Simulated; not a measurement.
# Transmission past a defect: Ir wire along [100], 5 atoms a period, Au in place of one Ir, part 2 of 5

What does the defect do to the conductance?

DFT PBE, plane waves, PAW; relaxation of a wire's period (the session's first sound run).

So far. Step 2 (Relaxation of atoms and period): The cell's length comes to 3.699 Å with an absolute moment of 5.43 μB a cell.

### 3. The wire at its relaxed period

This step: DFT PBE, plane waves, PAW; channels and complex bands of a perfect wire.

At the relaxed period the Bloch states of the perfect wire are found at each energy: those that move forward count the open channels, and those that decay describe how a disturbance dies away inside the wire itself. An energy step of 0.035 eV is under the 0.039 eV that the program asks for its thermal average at 300 K.

File input.yaml:

```yaml
crystal:
  lattice:
    - [10.67, 0.0, 0.0]
    - [0.0, 10.67, 0.0]
    - [0.0, 0.0, 3.6989009129]
  atoms:
    - { symbol: Ir, position: [0.5, 0.5, 0.0], spin: 0.12 }
    - { symbol: Ir, position: [0.333515579, 0.5, 0.5], spin: 0.91 }
    - { symbol: Ir, position: [0.5, 0.333515579, 0.5], spin: 0.91 }
    - { symbol: Ir, position: [0.5, 0.666484421, 0.5], spin: 0.91 }
    - { symbol: Ir, position: [0.666484421, 0.5, 0.5], spin: 0.91 }
magnetization:
  spin_polarized: true
kpoints:
  mp_grid: { grid: [1, 1, 22] }
scf:
  occupations: { method: fermi_dirac, width: 0.05 }
hamiltonian:
  xc: pbe
output:
  transmission:
    e_range: [-1.26, 1.26]
    de: 0.035
    kmesh: [1, 1]
    reduced_basis: true
    leads: [[0, 0]]
basis:
  ecutwfc: "350 eV"
```

Command:

```sh
$ dft run input.yaml --threads 4 --pin off --max-ram 16384MiB --backend cpu --events-out ev --progress --plain --runs-dir out
```

Numbers of over 12 decimals in the logs are rounded to 6 here.

Output:

```text
Warning: basis.ecutwfc = 350 eV is below the records' recommended 420 eV, and the density's cutoff is lower with it unless basis.ecutrho_ratio is high enough to keep the records' density cutoff: compare with a run at a higher cutoff
[...]
Crystal: 5 atoms, lattice volume = 421.116 Å³
Basis set: ecut = 350 eV, 6255 PW (Γ)
Bands: 54, of which v1, the nominal top of the filled ones, is band 43 counted from 1 (42 counted from 0)
Symmetry: 16 space group operations
[...]
k-points: 12 of 22
[...]
Starting moments: Σ|m| = 3.76 μB on 5 of 5 sites
[...]
SCF iter   1: F=—  HF=-59662.319607 eV  |F-HF|=—  |Δ(HF+E_count)|=         —  Δρ=1.85e-2 (↑1.47e-2 ↓1.85e-2)  dr2=1.02e1  dr2_m=1.25e-1  M=3.347 μB ∫|m|=3.367 μB  β_m=0.30  ethr=3.10e-3  ⟨swp⟩=8.9  Hψ=5465  notcnv=0  defer=8
[...]
SCF iter  13: F=-59663.784818 eV  HF=-59663.784818 eV  |F-HF|=7.28e-11  |Δ(HF+E_count)|=   1.63e-8  Δρ=6.97e-7 (↑4.02e-7 ↓6.97e-7)  dr2=1.20e-9  dr2_m=8.12e-10  M=5.235 μB ∫|m|=5.416 μB  ethr=5.56e-11  ⟨swp⟩=2.6  Hψ=2657  notcnv=0
SCF 1 converged in 13 iterations: F = -59663.784818 eV  dr2 = 1.20e-9
[...]
transmission: 10 of 60 steps passed
transmission: 15 of 60 steps passed
[...]
transmission: 60 of 60 steps passed
SCF converged after 13 iterations
Magnetization: 5.2352 μB (45.1176 up, 39.8824 down)
Absolute magnetization: 5.4172 μB (∫|ρ↑−ρ↓|, with the PAW one-centre terms)
[...]
Per-site moments (μB) at R_I (Å): [(0.115008, 1.057805), (0.904521, 1.036280), (0.904521, 1.036280), (0.904521, 1.036280), (0.904521, 1.036280)]
Free energy (F): -59663.784818 eV
[...]
Internal energy: -59663.730212 eV  (E = F + TS)
E sigma→0 (E₀):  -59663.757515 eV
Entropy (-TS):   -0.054606 eV (-10.921 meV/atom)
Fermi energy:    0.683359 eV
[...]
--- Band table (eV; the first three rows and the last of 24) ---
  k-point 0 ↑: bands = [... 39 lower, -0.2526, -0.0617, -0.0617, 0.1693, 0.2363, 0.4963, 1.5995, 1.6279, ... 7 higher]
  k-point 1 ↑: bands = [... 39 lower, -0.2476, -0.0497, -0.0497, 0.1653, 0.2290, 0.4998, 1.5720, 1.5720, ... 7 higher]
  k-point 2 ↑: bands = [... 39 lower, -0.2366, -0.0151, -0.0151, 0.1484, 0.2085, 0.5095, 1.4216, 1.4216, ... 7 higher]
  k-point 11 ↓: bands = [... 39 lower, 0.5656, 0.5930, 0.6701, 1.0848, 1.3469, 1.3469, 1.5704, 1.8469, ... 7 higher]
--- Transmission ---
  basis      : 829 plane waves across, 5 finite elements along
  points     : 1, standing for a mesh of 1 x 1
  filling    : by the input's occupations and mesh, since the crystals that have channels conduct as metals do. If one of these is a semiconductor, that mesh has misplaced its level
  energies   : 73 from -1.260000 to 1.260000 eV about the Fermi level, 0.035000 eV apart; the leads are filled to 0.000000 eV, and channels, transmission and decay are at 0.000000 eV
  crystal 0  : Ir5, at the sites [0, 0], period 3.6989 Å: whole cells are its period
    offset         : up to 0.0000 Å between an atom of the period and one for which it stands
    filled         : 4.4 meV over the level at which it is neutral
    channels       : 1.000000e0 up, 3.000000e0 down
    conductance    : 1.3158e14 S/m² at 300 K; may be off by some 0.0 % by where its bands' edges are placed, 1.4 % from the distance to neutral
```

Run time: 3.7 min. Hardware: 4 threads of Arm Neoverse V1, shared host; peak memory 1.6 GiB; 13 min of CPU time.

Numbers from this step:

- energy at zero smearing: -59663.7575 eV
- total moment: 5.235 μB
- absolute moment: 5.417 μB
- channels at the energy nearest the Fermi level, spin up: 1
- channels at the energy nearest the Fermi level, spin down: 3
- conductance of the lead as this run defines it: 1.933 G₀
- band gap: 0 eV

The open channels of the lead by energy, zero at the Fermi level:

```
energy (eV)  spin up  spin down
      -1.26        4          3
      -1.19        4          3
      -1.12        4          1
      -1.05        4          3
      -0.98        3          5
      -0.91        3          5
      -0.84        3          6
      -0.77        3          6
      -0.70        5          6
      -0.63        5          4
      -0.59        5          4
      -0.53        5          4
      -0.46        4          3
      -0.39        1          3
      -0.32        1          3
      -0.24        1          2
      -0.17        2          2
      -0.10        2          3
      -0.04        1          2
       0.00        1          3
       0.04        1          3
       0.10        5          3
       0.17        5          3
       0.24        5          3
       0.32        5          0
       0.39        5          2
       0.46        5          3
       0.53        6          7
       0.59        6          3
       0.63        6          3
       0.70        6          5
       0.77        6          5
       0.84        6          5
       0.91        6          6
       0.98        5          6
       1.05        3          7
       1.12        3          7
       1.19        4          6
       1.26        4          7
```

Spin up; the slowest values at each energy, most degenerate partners merged, listed up to 1.5 1/Å. The Im kz of the slowest decaying states by energy, zero at the Fermi level:

```
energy (eV)  decay 1 (Å⁻¹)  decay 2 (Å⁻¹)  decay 3 (Å⁻¹)  decay 4 (Å⁻¹)
      -1.26          0.116          0.124          0.189          0.414
      -1.16          0.155          0.176          0.266          0.405
      -1.05          0.167          0.202          0.283          0.394
      -0.94         0.0772          0.172          0.192          0.218
      -0.84         0.0561          0.173          0.173          0.202
      -0.77          0.108          0.166          0.173          0.193
      -0.67         0.0519          0.171          0.216          0.238
      -0.56         0.0530          0.168          0.231          0.233
      -0.46         0.0367          0.164          0.188          0.207
      -0.35         0.0775          0.158          0.163          0.240
      -0.24          0.101          0.151          0.239          0.258
      -0.14         0.0953          0.143          0.260          0.311
      -0.04         0.0751          0.133          0.260          0.327
       0.00         0.0641          0.130          0.259          0.332
       0.04         0.0493          0.126          0.258          0.336
       0.14          0.113          0.253          0.347          0.586
       0.24         0.0973          0.246          0.355          0.598
       0.35         0.0771          0.235          0.361          0.608
       0.46         0.0469          0.221          0.365          0.617
       0.56          0.203          0.368          0.624          0.709
       0.67          0.179          0.368          0.630          0.726
       0.77          0.144          0.366          0.636          0.741
       0.84          0.109          0.364          0.639          0.750
       0.94         0.0139          0.359          0.643          0.762
       1.05          0.102          0.106          0.350          0.646
       1.16          0.140          0.265          0.336          0.632
       1.26          0.167          0.206          0.420          0.501
```

Spin down; the slowest values at each energy, most degenerate partners merged, listed up to 1.5 1/Å. The Im kz of the slowest decaying states by energy, zero at the Fermi level:

| energy (eV) | decay 1 (Å⁻¹) | decay 2 (Å⁻¹) | decay 3 (Å⁻¹) | decay 4 (Å⁻¹) |
| --- | --- | --- | --- | --- |
| -1.190 | 0.164 | 0.211 | 0.314 | 0.465 |
| -1.015 | 0.170 | 0.294 | 0.463 | 0.683 |
| -0.805 | 0.146 | 0.225 | 0.457 | 0.706 |
| -0.595 | 0.137 | 0.175 | 0.208 | 0.447 |
| -0.385 | 0.117 | 0.178 | 0.187 | 0.340 |
| -0.210 | 0.0240 | 0.174 | 0.175 | 0.194 |
| 0.000 | 0.164 | 0.185 | 0.206 | 0.207 |
| 0.210 | 0.149 | 0.157 | 0.247 | 0.271 |
| 0.385 | 0.111 | 0.132 | 0.142 | 0.232 |
| 0.595 | 0.0301 | 0.103 | 0.221 | 0.312 |
| 0.805 | 0.0559 | 0.197 | 0.282 | 0.335 |
| 1.015 | 0.152 | 0.197 | 0.347 | 0.433 |
| 1.190 | 0.0508 | 0.273 | 0.351 | 0.513 |

By hand: the program gives 1.3158 × 10^14 S/m² over the cell's cross-section of 113.85 Å² = 1.138 × 10^-18 m², so one cell conducts 1.498 × 10^-4 S. Divided by G0 = 2e²/h = 7.748 × 10^-5 S this is 1.93 G0, a resistance of 6.68 kΩ.

At the computed energy nearest the Fermi level there are 1 spin-up and 3 spin-down channels, and the thermal average gives 1.93 G₀.

[end of part 2 of 5]

[Logs are printed without paths, hosts, clocks, repeated set-up lines and the standing remarks that a program may print on its own settings, such as how far it seeks lower states.]

[Hosts, paths, dates, database ids (printed as entryN), source tags and the programs' standing remarks are cut or masked in the printed files.]
